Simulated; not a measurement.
Structure: TiOSe (Janus 1T monolayer), at its r2SCAN minimum. In-plane lattice: a = 3.225 Å, b = 3.225 Å, γ = 120.0°; thickness between the outer nuclei 2.46 Å. Around Ti lie 3 O at 2.00 Å and 3 Se at 2.55 Å; around O lie 3 Ti at 2.00 Å; around Se lie 3 Ti at 2.55 Å.

```xyz
3
Lattice="3.2245 0.0000 0.0000 -1.6123 2.7925 0.0000 0.0000 0.0000 29.7246" Properties=species:S:1:pos:R:3 pbc="T T F"
Ti    0.0000    0.0000    9.3359
O     0.0000    1.8617   10.0643
Se    1.6123    0.9308    7.5998
```
Periodic in the plane only; c spans the vacuum.

The questions ask for values computed with an electronic-structure code on this geometry. The cell comes from a prototype generator: it can be a known phase or a hypothetical one. No magnetic order is allowed.

Given (12×12×1 mesh): With PBE the valence top lies at Γ and the conduction bottom at K–Γ (0.30 of the way from K), 0.17 eV higher; the smallest vertical gap, at Γ, is 0.53 eV.

Problem. Estimate the gap with r2SCAN on 12×12×1.

Solution. r2SCAN gives an indirect gap of 0.31 eV, from Γ to K–Γ (0.30 of the way from K); the least direct gap is 0.59 eV at Γ. The gap differs by +0.14 eV from PBE's.

Problem. How does the gap change from PBE to r2SCANh (6×6×1)?

Solution. With r2SCANh the valence top lies at Γ and the conduction bottom at K–Γ (0.30 of the way from K), 0.81 eV higher; the smallest vertical gap, at Γ, is 0.99 eV. The gap differs by +0.64 eV from PBE's.

Problem. Roughly how does the cost of the PBE+SOC run (12×12×1) compare with r2SCAN's (12×12×1)?

Solution. About 2.4 times as much (90 core-seconds against 40 core-seconds, on 4 threads of Intel(R) Xeon(R) Platinum 8259CL CPU @ 2.50GHz (Skylake/Cascade Lake) (shared host)).

Only the levels marked +SOC include spin-orbit coupling.

Where an edge lies off the special points, it is a point of the mesh or the k point where a search put PBE's edge or least direct gap, reused for the other functionals, whose own edges may lie a little apart.

The meshes of the hybrids are coarse, so their gaps aren't converged to the digits shown.

For some runs the program warns that the potential is rough where the density is thin, which bears on empty states near the vacuum.
